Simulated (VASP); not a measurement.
# Mo₁₂H: convergence, nudged elastic band

Mo₁₂H, slab, 13 atoms in the cell. LDA, nudged elastic band; PAW potentials Mo_sv, H (LDA set). VASP 6.6.1.

Wanted: barrier within 0.02 eV.

Path: H hops from a hollow site to the next hollow site of Mo(110).

The series start from Force threshold EDIFFG (eV/Å): -0.05; Optimiser of the band: quasi-Newton, POTIM 0.3; Spring constant SPRING: -5; First guess of the path: IDPP; Moving images: 1. Each series keeps the choices made before it, and each single choice may use up half of a tolerance. Times cover all steps of a run.

## Force threshold EDIFFG (eV/Å)

| Force threshold EDIFFG (eV/Å) | Barrier (eV) | Time (s) |
|---|---|---|
| -0.3 | 0.138 | 893 |
| -0.1 | 0.135 | 914 |
| -0.05 | 0.135 | 914 |
| -0.02 (reference) | 0.134 | 944 |

Chosen: -0.3, the loosest value from which every tighter one stays within half of the tolerance.

## Optimiser of the band

| Optimiser of the band | Barrier (eV) |
|---|---|
| quasi-Newton, POTIM 0.3 | 0.138 |
| quasi-Newton, POTIM 0.5 | 0.136 |
| quasi-Newton, POTIM 0.3, 2 steps kept | 0.138 |
| velocity quench, POTIM 0.1 | 0.140 |
| damped dynamics, POTIM 0.2, SMASS 0.8 | 0.139 |
| damped dynamics, POTIM 0.1, SMASS 2 (steepest descent) | 0.142 |

Chosen: quasi-Newton, POTIM 0.3.

## Spring constant SPRING

| Spring constant SPRING | Barrier (eV) |
|---|---|
| -5 | 0.138 |
| -1 | 0.138 |
| -15 | 0.138 |
| 0 | 0.138 |

Chosen: -5.

## First guess of the path

| First guess of the path | Barrier (eV) |
|---|---|
| IDPP | 0.138 |
| linear | 0.138 |

Chosen: IDPP.

## All choices together

| Input | Barrier (eV) | Time (s) |
|---|---|---|
| conjugate gradient (naive) | 0.135 | 916 |
| chosen settings | 0.138 | 893 |
| reference settings throughout | 0.134 | 944 |

The tolerance is met.

## The input

INCAR.step1:
```
SYSTEM = Mo12H
PREC = Normal
ENCUT = 250
EDIFF = 1E-6
ISMEAR = 1
SIGMA = 0.1
LREAL = .False.
LASPH = .True.
NELM = 100
ALGO = Normal
LWAVE = .False.
LCHARG = .False.
GGA = CA
IBRION = 2
NSW = 100
ISIF = 2
EDIFFG = -0.02
POTIM = 0.5
KPAR = 8
```

INCAR.step3, as INCAR.step1 but for:
```
- IBRION = 2
- NSW = 100
- ISIF = 2
- EDIFFG = -0.02
- POTIM = 0.5
+ IBRION = 1
+ POTIM = 0.3
+ NSW = 200
+ EDIFFG = -0.3
+ SPRING = -5
+ IMAGES = 1
```

KPOINTS:
```
k-points
0
Gamma
  4 4 1
```

00/POSCAR:
```
Mo12H
1.0
    6.3352358876      0.0000000000      0.0000000000
    3.1676179438      4.4796882565      0.0000000000
    0.0000000000      0.0000000000     19.6496882565
Mo H
12 1
Selective dynamics
Direct
    0.0000000000      0.0000000000      0.3053483557  F F F
    0.5000000000      0.0000000000      0.3053483557  F F F
    0.0000000000      0.5000000000      0.3053483557  F F F
    0.5000000000      0.5000000000      0.3053483557  F F F
    0.7506415116      0.4995803388      0.4113237391  T T T
    0.2497781496      0.4995803388      0.4113237391  T T T
    0.7501651351      0.9996697298      0.4099248817  T T T
    0.2504168374      0.9991663252      0.4113254022  T T T
    0.9998218052      0.9951680182      0.5183956112  T T T
    0.5050101766      0.9951680182      0.5183956112  T T T
    0.9966842717      0.5066314566      0.5175826468  T T T
    0.5041860774      0.4916278452      0.5167330838  T T T
    0.1822460291      0.1355079417      0.5697218341  T T T
```

01/POSCAR:
```
Mo12H
1.0
    6.3352358876      0.0000000000      0.0000000000
    3.1676179438      4.4796882565      0.0000000000
    0.0000000000      0.0000000000     19.6496882565
Mo H
12 1
Selective dynamics
Direct
    0.0000000000      0.0000000000      0.3053483557  F F F
    0.5000000000      0.0000000000      0.3053483557  F F F
    0.0000000000      0.5000000000      0.3053483557  F F F
    0.5000000000      0.5000000000      0.3053483557  F F F
    0.7500000071      0.5000000155      0.4113237412  T T T
    0.2499999774      0.5000000155      0.4113237412  T T T
    0.7500000006      0.9999999988      0.4099248787  T T T
    0.2499999725      1.0000000550      0.4113254087  T T T
    0.9974058271      1.0000000114      0.5183956146  T T T
    0.5025941615      1.0000000114      0.5183956146  T T T
    0.9962490809      0.5075018382      0.5171578766  T T T
    0.5037508490      0.4924983020      0.5171578610  T T T
    0.2499999810      0.0000000380      0.5697218684  T T T
```

02/POSCAR:
```
Mo12H
1.0
    6.3352358876      0.0000000000      0.0000000000
    3.1676179438      4.4796882565      0.0000000000
    0.0000000000      0.0000000000     19.6496882565
Mo H
12 1
Selective dynamics
Direct
    0.0000000000      0.0000000000      0.3053483557  F F F
    0.5000000000      0.0000000000      0.3053483557  F F F
    0.0000000000      0.5000000000      0.3053483557  F F F
    0.5000000000      0.5000000000      0.3053483557  F F F
    0.7493585026      0.5004196922      0.4113237433  T T T
    0.2502218052      0.5004196922      0.4113237433  T T T
    0.7498348662      1.0003302677      0.4099248757  T T T
    0.2495831076      1.0008337848      0.4113254152  T T T
    0.9949898490      1.0048320046      0.5183956180  T T T
    0.5001781464      1.0048320046      0.5183956180  T T T
    0.9958138901      0.5083722198      0.5167331063  T T T
    0.5033156206      0.4933687587      0.5175826382  T T T
    0.3177539329     -0.1355078658      0.5697219028  T T T
```

POSCAR.step1:
```
Mo12H
1.0
    6.3352358876      0.0000000000      0.0000000000
    3.1676179438      4.4796882565      0.0000000000
    0.0000000000      0.0000000000     19.6496882565
Mo H
12 1
Selective dynamics
Direct
    0.0000000000      0.0000000000      0.3053483557  F F F
    0.5000000000      0.0000000000      0.3053483557  F F F
    0.0000000000      0.5000000000      0.3053483557  F F F
    0.5000000000      0.5000000000      0.3053483557  F F F
   -0.2500000000      0.5000000000      0.4193371427  T T T
    0.2500000000      0.5000000000      0.4193371427  T T T
   -0.2500000000      1.0000000000      0.4193371427  T T T
    0.2500000000      1.0000000000      0.4193371427  T T T
    0.0000000000      0.0000000000      0.5333259296  T T T
    0.5000000000      0.0000000000      0.5333259296  T T T
    0.0000000000      0.5000000000      0.5333259296  T T T
    0.5000000000      0.5000000000      0.5333259296  T T T
    0.1875000000      0.1250000000      0.5727624176  T T T
```

POSCAR.step2:
```
Mo12H
1.0
    6.3352358876      0.0000000000      0.0000000000
    3.1676179438      4.4796882565      0.0000000000
    0.0000000000      0.0000000000     19.6496882565
Mo H
12 1
Selective dynamics
Direct
    0.0000000000      0.0000000000      0.3053483557  F F F
    0.5000000000      0.0000000000      0.3053483557  F F F
    0.0000000000      0.5000000000      0.3053483557  F F F
    0.5000000000      0.5000000000      0.3053483557  F F F
   -0.2500000000      0.5000000000      0.4193371427  T T T
    0.2500000000      0.5000000000      0.4193371427  T T T
   -0.2500000000      1.0000000000      0.4193371427  T T T
    0.2500000000      1.0000000000      0.4193371427  T T T
    0.0000000000      0.0000000000      0.5333259296  T T T
    0.5000000000      0.0000000000      0.5333259296  T T T
    0.0000000000      0.5000000000      0.5333259296  T T T
    0.5000000000      0.5000000000      0.5333259296  T T T
    0.3125000000     -0.1250000000      0.5727624176  T T T
```

Commands (each step's output is kept before the next begins):
```
cat potpaw_LDA.64/Mo_sv/POTCAR potpaw_LDA.64/H/POTCAR > POTCAR
cp INCAR.step1 INCAR
cp POSCAR.step1 POSCAR
mpirun -np 8 vasp_std > vasp.out
cp POSCAR.step2 POSCAR
mpirun -np 8 vasp_std > vasp.out
# 00 and 02 hold the relaxed ends; the images between are interpolated (linear, which pair distances (IDPP) leave as it is)
cp INCAR.step3 INCAR
mpirun -np 8 vasp_std > vasp.out
```

The naive input happens to agree within the tolerance here, in 916 s.

Limits: the slab is thin and the surface cell small, so the value carries both errors; a single image in the middle can't show two humps with a dip between them, and says nothing of the springs.

The chosen input took VASP 6.6.1 893 s on 8 cores (AMD EPYC 7R43 (Zen 3)), a shared host.
